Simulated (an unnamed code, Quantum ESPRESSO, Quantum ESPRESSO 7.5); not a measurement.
## Au chain with one Al atom in line: ballistic transmission

Wanted: the transmission near the Fermi level and the conductance of this junction: Au chain with one Al atom in line.

Main program and level: Quantum ESPRESSO 7.5; plane-wave DFT, PBE, JTH PAW pseudopotentials (cross-check by the unnamed code with PAW datasets).

### 1. Starting point

The cell holds 11 atoms: 10 Au and 1 Al. Cell: a = 7.500 Å, b = 7.500 Å, c = 28.233 Å, α = 90.0°, β = 90.0°, γ = 90.0°. Regions: left lead, 5 atoms (5 Au); channel, 1 atom (1 Al); right lead, 5 atoms (5 Au). Vacuum lies along a and b. The structure is stacked along c, and the current runs across the ab planes.

### 2. SCF with pw.x

One periodic cell holds a stretch of lead, the junction and more lead; the atoms stay as built.

scf.in

```
&control
  prefix = 'scf'
  outdir = './out'
  pseudo_dir = './pseudo'
  calculation = 'scf'
  tprnfor = .true.
/
&system
  ibrav = 0
  nat = 11
  ntyp = 2
  ecutwfc = 45
  ecutrho = 360
  occupations = 'smearing'
  smearing = 'mv'
  degauss = 0.01
/
&electrons
  conv_thr = 1e-07
  mixing_beta = 0.25
  electron_maxstep = 120
  mixing_mode = 'local-TF'
/
ATOMIC_SPECIES
  Au  196.9666  Au.GGA_PBE-JTH.UPF
  Al  26.9815  Al.GGA_PBE-JTH.UPF
CELL_PARAMETERS angstrom
  7.50000000000000 0.00000000000000 0.00000000000000
  0.00000000000000 7.50000000000000 0.00000000000000
  0.00000000000000 0.00000000000000 28.23260000000000
ATOMIC_POSITIONS crystal
  Au  0.500000000000 0.500000000000 0.000000000000
  Au  0.500000000000 0.500000000000 0.092092120456
  Au  0.500000000000 0.500000000000 0.184184240913
  Au  0.500000000000 0.500000000000 0.276276361369
  Au  0.500000000000 0.500000000000 0.368368481826
  Al  0.500000000000 0.500000000000 0.453953939772
  Au  0.500000000000 0.500000000000 0.539539397718
  Au  0.500000000000 0.500000000000 0.631631518174
  Au  0.500000000000 0.500000000000 0.723723638631
  Au  0.500000000000 0.500000000000 0.815815759087
  Au  0.500000000000 0.500000000000 0.907907879544
K_POINTS automatic
  1 1 3 0 0 0
```

Launch:

```bash
OMP_NUM_THREADS=1 mpirun -n 4 pw.x -nk 1 -in scf.in > scf.out
```

Log:

```text
Program PWSCF v.7.5 starts
[citation notice left out]

     Parallel version (MPI & OpenMP), running on       4 processor cores
     Number of MPI processes:                 4
     Threads/MPI process:                     1

     MPI processes distributed on     1 nodes
[...]
Current dimensions of program PWSCF are:
     Max number of different atomic species (ntypx) = 10
     Max number of k-points (npk) =  40000
     Max angular momentum in pseudopotentials (lmaxx) =  4
     file Au.GGA_PBE-JTH.UPF: wavefunction(s)  6S 0S 6P 0P 5D 0D renormalized
     file Al.GGA_PBE-JTH.UPF: wavefunction(s)  3S 0S 3P 0P renormalized
     Message from routine setup:
     using ibrav=0 with symmetry is DISCOURAGED, use correct ibrav instead

     R & G space division:  proc/nbgrp/npool/nimage =       4
     Subspace diagonalization in iterative solution of the eigenvalue problem:
     a serial algorithm will be used

     Parallelization info
     --------------------
     sticks:   dense  smooth     PW     G-vecs:    dense   smooth      PW
     Min        1438     719    181               309040   109269   13891
     Max        1439     720    182               309053   109276   13902
     Sum        5753    2877    725              1236179   437087   55575

     Using Slab Decomposition

     bravais-lattice index     =            0
     lattice parameter (alat)  =      14.1729  a.u.
     unit-cell volume          =   10716.9204 (a.u.)^3
     number of atoms/cell      =           11
     number of atomic types    =            2
     number of electrons       =       113.00
     number of Kohn-Sham states=           68
     kinetic-energy cutoff     =      45.0000  Ry
     charge density cutoff     =     360.0000  Ry
     scf convergence threshold =      1.0E-07
     mixing beta               =       0.2500
     number of iterations used =            8  local-TF  mixing
     Exchange-correlation= SLA PW PBX PBC
                           (   1   4   3   4   0   0   0)

     celldm(1)=  14.172946  celldm(2)=   0.000000  celldm(3)=   0.000000
     celldm(4)=   0.000000  celldm(5)=   0.000000  celldm(6)=   0.000000

     crystal axes: (cart. coord. in units of alat)
               a(1) = (   1.000000   0.000000   0.000000 )
               a(2) = (   0.000000   1.000000   0.000000 )
               a(3) = (   0.000000   0.000000   3.764347 )

     reciprocal axes: (cart. coord. in units 2 pi/alat)
               b(1) = (  1.000000  0.000000  0.000000 )
               b(2) = (  0.000000  1.000000  0.000000 )
               b(3) = (  0.000000  0.000000  0.265650 )

     PseudoPot. # 1 for Au read from file:
     ./pseudo/Au.GGA_PBE-JTH.UPF
     Pseudo is Projector augmented-wave + core cor, Zval = 11.0
     Generated using ATOMPAW code
     Shape of augmentation charge: SINC**2
     Using radial grid of 1127 points,  6 beta functions with:
                l(1) =   0
                l(2) =   0
                l(3) =   1
                l(4) =   1
                l(5) =   2
                l(6) =   2
     Q(r) pseudized with 0 coefficients

     PseudoPot. # 2 for Al read from file:
     ./pseudo/Al.GGA_PBE-JTH.UPF
     Pseudo is Projector augmented-wave + core cor, Zval =  3.0
     Generated using ATOMPAW code
     Shape of augmentation charge: SINC**2
     Using radial grid of  982 points,  4 beta functions with:
                l(1) =   0
                l(2) =   0
                l(3) =   1
                l(4) =   1
     Q(r) pseudized with 0 coefficients

     atomic species   valence    mass     pseudopotential
     Au               11.00   196.96660     Au( 1.00)
     Al                3.00    26.98150     Al( 1.00)

      8 Sym. Ops. (no inversion) found

   Cartesian axes

     site n.     atom                  positions (alat units)
         1        Au     tau(   1) = (   0.5000000   0.5000000   0.0000000  )
         2        Au     tau(   2) = (   0.5000000   0.5000000   0.3466667  )
         3        Au     tau(   3) = (   0.5000000   0.5000000   0.6933333  )
         4        Au     tau(   4) = (   0.5000000   0.5000000   1.0400000  )
         5        Au     tau(   5) = (   0.5000000   0.5000000   1.3866667  )
         6        Al     tau(   6) = (   0.5000000   0.5000000   1.7088400  )
         7        Au     tau(   7) = (   0.5000000   0.5000000   2.0310133  )
         8        Au     tau(   8) = (   0.5000000   0.5000000   2.3776800  )
         9        Au     tau(   9) = (   0.5000000   0.5000000   2.7243467  )
        10        Au     tau(  10) = (   0.5000000   0.5000000   3.0710133  )
        11        Au     tau(  11) = (   0.5000000   0.5000000   3.4176800  )

     number of k points=     2  Marzari-Vanderbilt smearing, width (Ry)=  0.0100
                       cart. coord. in units 2pi/alat
        k(    1) = (   0.0000000   0.0000000   0.0000000), wk =   0.6666667
        k(    2) = (   0.0000000   0.0000000   0.0885501), wk =   1.3333333

     Dense  grid:  1236179 G-vectors     FFT dimensions: (  90,  90, 324)

     Smooth grid:   437087 G-vectors     FFT dimensions: (  64,  64, 240)

     Estimated max dynamical RAM per process >       1.25 GB

     Estimated total dynamical RAM >       4.99 GB

     Initial potential from superposition of free atoms

     starting charge     112.9966, renormalised to     113.0000

     negative rho (up, down):  1.784E-03 0.000E+00
     Starting wfcs are  188 randomized atomic wfcs
     Checking if some PAW data can be deallocated...

     total cpu time spent up to now is        5.5 secs

     per-process dynamical memory:   206.2 Mb

     Self-consistent Calculation

     iteration #  1     ecut=    45.00 Ry     beta= 0.25
     Davidson diagonalization with overlap
     ethr =  1.00E-02,  avg # of iterations =  2.0

     Threshold (ethr) on eigenvalues was too large:
     Diagonalizing with lowered threshold

     Davidson diagonalization with overlap
     ethr =  3.15E-04,  avg # of iterations =  6.0

     negative rho (up, down):  2.299E-03 0.000E+00

     total cpu time spent up to now is       16.4 secs

     total energy              =   -7789.92793803 Ry
     estimated scf accuracy    <       0.38917544 Ry

     iteration #  2     ecut=    45.00 Ry     beta= 0.25
[...]
negative rho (up, down):  1.290E-02 0.000E+00

[...]
total energy              =   -7789.84784249 Ry
     estimated scf accuracy    <       0.25148615 Ry

     iteration #  3     ecut=    45.00 Ry     beta= 0.25
[...]
iteration #  6     ecut=    45.00 Ry     beta= 0.25
[...]
negative rho (up, down):  7.133E-03 0.000E+00

[...]
total energy              =   -7789.91402842 Ry
     estimated scf accuracy    <       0.36002967 Ry

     iteration #  7     ecut=    45.00 Ry     beta= 0.25
[...]
negative rho (up, down):  7.114E-03 0.000E+00

[...]
total energy              =   -7789.93061770 Ry
     estimated scf accuracy    <       0.76226543 Ry

     iteration #  8     ecut=    45.00 Ry     beta= 0.25
[...]
negative rho (up, down):  7.230E-03 0.000E+00

[...]
total energy              =   -7789.94519633 Ry
     estimated scf accuracy    <       0.77961131 Ry

     iteration #  9     ecut=    45.00 Ry     beta= 0.25
[...]
negative rho (up, down):  6.740E-03 0.000E+00

[...]
total energy              =   -7789.89769316 Ry
     estimated scf accuracy    <       0.94765236 Ry

     iteration # 10     ecut=    45.00 Ry     beta= 0.25
[...]
negative rho (up, down):  6.371E-03 0.000E+00

[...]
total energy              =   -7789.90874238 Ry
     estimated scf accuracy    <       0.28632855 Ry

     iteration # 11     ecut=    45.00 Ry     beta= 0.25
[...]
negative rho (up, down):  4.767E-03 0.000E+00

[...]
total energy              =   -7789.85386928 Ry
     estimated scf accuracy    <       0.34681108 Ry

     iteration # 12     ecut=    45.00 Ry     beta= 0.25
[...]
negative rho (up, down):  3.415E-03 0.000E+00

[...]
total energy              =   -7789.85788625 Ry
     estimated scf accuracy    <       0.05959306 Ry

     iteration # 13     ecut=    45.00 Ry     beta= 0.25
[...]
negative rho (up, down):  3.273E-03 0.000E+00

[...]
total energy              =   -7789.85619890 Ry
     estimated scf accuracy    <       0.10507066 Ry

     iteration # 14     ecut=    45.00 Ry     beta= 0.25
[...]
negative rho (up, down):  3.024E-03 0.000E+00

[...]
total energy              =   -7789.86010993 Ry
     estimated scf accuracy    <       0.14703560 Ry

[...]
iteration # 27     ecut=    45.00 Ry     beta= 0.25
[...]
negative rho (up, down):  1.639E-03 0.000E+00

[...]
total energy              =   -7789.87946247 Ry
     estimated scf accuracy    <       0.00002577 Ry

     iteration # 28     ecut=    45.00 Ry     beta= 0.25
[...]
negative rho (up, down):  1.633E-03 0.000E+00

[...]
total energy              =   -7789.87947217 Ry
     estimated scf accuracy    <       0.00001026 Ry

     iteration # 29     ecut=    45.00 Ry     beta= 0.25
[...]
negative rho (up, down):  1.630E-03 0.000E+00

[...]
total energy              =   -7789.87947189 Ry
     estimated scf accuracy    <       0.00000666 Ry

     iteration # 30     ecut=    45.00 Ry     beta= 0.25
[...]
negative rho (up, down):  1.626E-03 0.000E+00

[...]
total energy              =   -7789.87947315 Ry
     estimated scf accuracy    <       0.00000138 Ry

     iteration # 31     ecut=    45.00 Ry     beta= 0.25
[...]
negative rho (up, down):  1.623E-03 0.000E+00

[...]
total energy              =   -7789.87947392 Ry
     estimated scf accuracy    <       0.00000069 Ry

     iteration # 32     ecut=    45.00 Ry     beta= 0.25
[...]
negative rho (up, down):  1.622E-03 0.000E+00

[...]
total energy              =   -7789.87947400 Ry
     estimated scf accuracy    <       0.00000027 Ry

     iteration # 33     ecut=    45.00 Ry     beta= 0.25
[...]
negative rho (up, down):  1.622E-03 0.000E+00

[...]
total energy              =   -7789.87947414 Ry
     estimated scf accuracy    <       0.00000013 Ry

     iteration # 34     ecut=    45.00 Ry     beta= 0.25
[...]
negative rho (up, down):  1.623E-03 0.000E+00

[...]
End of self-consistent calculation

          k = 0.0000 0.0000 0.0000 ( 54597 PWs)   bands (ev):

    -9.3589  -8.5355  -8.2696  -7.5372  -7.3171  -6.8538  -6.8538  -6.7703
    -6.7703  -6.3045  -6.3045  -6.1040  -6.0749  -6.0749  -6.0028  -5.8645
    -5.8619  -5.8566  -5.8543  -5.7928  -5.7928  -5.3853  -5.3853  -5.2715
    -5.2378  -5.0023  -4.9991  -4.9830  -4.9830  -4.9774  -4.9744  -4.9176
    -4.9149  -4.8228  -4.8205  -4.7325  -4.7307  -4.6810  -4.6440  -4.6426
    -4.5489  -4.5478  -4.5465  -4.5186  -4.5186  -4.4931  -4.4878  -4.4869
    -4.4812  -4.1325  -4.1152  -4.1152  -4.0272  -3.9466  -3.8753  -3.7907
    -3.7907  -2.8401  -2.6228  -1.6917  -1.6917  -0.5950  -0.1422   0.4342
     0.4342   0.7401   0.7402   1.3776

          k = 0.0000 0.0000 0.0886 ( 54586 PWs)   bands (ev):

    -9.3583  -8.5689  -8.1576  -7.7923  -6.9876  -6.8535  -6.8535  -6.7710
    -6.7710  -6.4997  -6.3001  -6.3001  -6.0867  -6.0867  -5.8645  -5.8619
    -5.8566  -5.8543  -5.7758  -5.7758  -5.7571  -5.4052  -5.4052  -5.2854
    -5.1489  -5.0023  -4.9990  -4.9775  -4.9744  -4.9621  -4.9621  -4.9175
    -4.9149  -4.8229  -4.8206  -4.7324  -4.7306  -4.7042  -4.6440  -4.6426
    -4.6313  -4.5489  -4.5478  -4.5456  -4.5371  -4.5371  -4.4878  -4.4869
    -4.3645  -4.2040  -4.1024  -4.1024  -4.0974  -3.8803  -3.7953  -3.7953
    -3.7086  -3.2970  -2.0445  -1.6915  -1.6915  -1.2065   0.4017   0.4130
     0.4131   0.8422   0.8424   1.0780

     the Fermi energy is    -3.7014 ev

!    total energy              =   -7789.87947417 Ry
     total all-electron energy =     -7789.879474 Ry
     estimated scf accuracy    <       0.00000009 Ry
     smearing contrib. (-TS)   =       0.00206971 Ry
     internal energy E=F+TS    =   -7789.88154387 Ry

     The total energy is F=E-TS. E is the sum of the following terms:
     one-electron contribution =    -815.52394558 Ry
     hartree contribution      =     478.83420546 Ry
     xc contribution           =    -112.32734240 Ry
     ewald contribution        =    -175.68778761 Ry
     one-center paw contrib.   =   -7165.17667374 Ry

     convergence has been achieved in  34 iterations

     negative rho (up, down):  1.623E-03 0.000E+00

     Forces acting on atoms (cartesian axes, Ry/au):

     atom    1 type  1   force =     0.00000000    0.00000000   -0.00141393
     atom    2 type  1   force =     0.00000000    0.00000000   -0.00011672
     atom    3 type  1   force =     0.00000000    0.00000000   -0.00329480
     atom    4 type  1   force =     0.00000000    0.00000000   -0.00039165
     atom    5 type  1   force =     0.00000000    0.00000000    0.03511753
     atom    6 type  2   force =     0.00000000    0.00000000   -0.00001522
     atom    7 type  1   force =     0.00000000    0.00000000   -0.03513344
     atom    8 type  1   force =     0.00000000    0.00000000    0.00040919
     atom    9 type  1   force =     0.00000000    0.00000000    0.00325886
     atom   10 type  1   force =     0.00000000    0.00000000    0.00010295
     atom   11 type  1   force =     0.00000000    0.00000000    0.00147723

     Total force =     0.049936     Total SCF correction =     0.000486

[...]
=------------------------------------------------------------------------------=
   JOB DONE.
=------------------------------------------------------------------------------=
```

The job ended after 3.9 min (4 MPI ranks of Arm Neoverse V2, shared host; peak memory 4.7 GiB; 16 min of CPU time).

Read from the output:

```
free energy  : -105986.7096 eV
Fermi energy : -3.701 eV
```

The program's own clock; routines nest. Time by routine:

```tsv
routine	wall time (s)	calls
PWSCF	232.3	1
electrons	224.2	1
c_bands	90.42	35
cegterg	87.46	70
sum_band	54.7	35
h_psi	52.68	267
newd	39.55	35
fftw	34.46	27888
vloc_psi	32.74	267
mix_rho	19.93	35
calbec	14.07	345
PAW_pot	12.26	35
ffts	10.24	4129
h_psi:calbec	9.7	267
```

The run needed 34 iterations to bring the estimated error under 1e-07 Ry; the largest force on any atom, held or free, is 0.90 eV/Å.

(Part 1 of 4 ends here.)

[Logs are printed without paths, hosts, clocks, repeated set-up lines and the standing remarks that a program may print on its own settings, such as how far it seeks lower states.]

[Hosts, paths, dates, database ids (printed as entryN), source tags and the programs' standing remarks are cut or masked in the printed files.]

[Maps of the electrostatic potential energy from the unnamed code leave out the sawtooth potential of an applied field or a dipole correction, so their vacuum need not be flat; planar profiles and work functions include it.]
